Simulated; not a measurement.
MgF2 (fluorite) from LDA to hybrids

All numbers come from a plane-wave code. Values at 0 K without nuclear motion; spin polarisation is off, and the phase may be a hypothetical one.

Structure: MgF2 built on the fluorite prototype, at its r2SCAN minimum. Space group Fm-3m (No. 225), cubic; conventional cell a = 4.923 Å, 9.94 Å³ an atom. Around Mg lie 8 F at 2.13 Å; around F lie 4 Mg at 2.13 Å.

```cif
data_structure
_symmetry_space_group_name_H-M 'Fm-3m'
_symmetry_Int_Tables_number 225
_cell_length_a 4.9227
_cell_length_b 4.9227
_cell_length_c 4.9227
_cell_angle_alpha 90.000
_cell_angle_beta 90.000
_cell_angle_gamma 90.000
_cell_volume 119.29
loop_
_atom_site_label
_atom_site_type_symbol
_atom_site_symmetry_multiplicity
_atom_site_Wyckoff_symbol
_atom_site_fract_x
_atom_site_fract_y
_atom_site_fract_z
_atom_site_occupancy
Mg1 Mg 4 a 0.00000 0.00000 0.00000 1
F1 F 8 c 0.25000 0.75000 0.75000 1
```

Relaxed lattice by functional, symmetry kept:
```csv
functional,k mesh,a (Å),volume (Å³/atom)
PBE,10×10×10,4.999,10.41
r2SCAN,8×8×8,4.923,9.94
PBEsol,8×8×8,4.937,10.03
LDA,8×8×8,4.855,9.54
HSE06,6×6×6,4.935,10.01
```

On this one geometry the levels give:
```csv
level,k mesh,gap (eV),kind,edges,least direct gap (eV)
LDA,10×10×10,6.18,indirect,X → Γ,6.86
PBE,10×10×10,6.50,indirect,X → Γ,7.17
r2SCAN,10×10×10,7.34,indirect,X → Γ,8.03
r2SCANh,6×6×6,8.40,indirect,X → Γ,9.10
HSE06,6×6×6,8.70,indirect,X → Γ,9.41
DDH-PBE0,6×6×6,12.11,indirect,X → Γ,12.84
PBE0,6×6×6,9.47,indirect,X → Γ,10.17
"G0W0@PBE (89 empty bands, 120 eV, 6×6×6)",6×6×6,10.18,–,X → Γ (mesh),–
"G0W0@PBE (220 empty bands, 220 eV, 6×6×6)",6×6×6,10.43,–,X → Γ (mesh),–
```
PBE: smearing of 0.02 eV; the others have fixed occupations.
Wave cutoffs: 420 eV, 500 eV (r2SCAN, r2SCANh). Set aside, since their points miss a band edge that the other levels read or their mesh is too coarse: LC-ωPBE.
The G0W0 gap is PBE's gap over the path plus the quasiparticle shift read on the mesh. G0W0 here is at a finite number of bands, screening cutoff and k mesh, not at the basis limit.

With HSE06 the valence top lies at X and the conduction bottom at Γ, 8.70 eV higher; the smallest vertical gap, at Γ, is 9.41 eV.

r2SCAN covers 38 % of the step from PBE to HSE06, while HSE06 needs about 11 times r2SCAN's cost (on a coarser mesh). Among these functionals the gap stays indirect.

On the PBEsol cell (a = 4.937 Å), with PBEsol: The zone-centre optical frequencies run from 252 to 391 cm⁻¹, none imaginary (the rest of the zone wasn't tested). With the long-range field the highest mode reaches 539 cm⁻¹. ε∞: 2.17 in all directions. With the ions relaxed, ε⁰ is 9.9 in all directions. Born charges, averaged over directions: Mg +2.11, F -1.06 e.

The meshes of the hybrids are coarse, so their gaps aren't converged to the digits shown.

Cost: 16 timed runs behind this took 0.92 s to 2.6 min of wall time each (median 9 s), on 2 threads of Arm Neoverse V1. For example: LDA single point (3 atoms), 0.92 s; r2SCAN single point (3 atoms), 2.3 s; PBEsol relaxation (3 atoms), 3.5 s; PBEsol phonon run, 10 s; HSE06 single point (3 atoms), 24 s; HSE06 relaxation (3 atoms), 45 s. Launch command: `dft run input.yaml --threads 2 --pin off --max-ram 2211MiB --backend cpu --events-out ev --progress --plain --runs-dir out`. Each time covers all that its run computed. The hosts were shared, so the times are rough. The program was a development build.
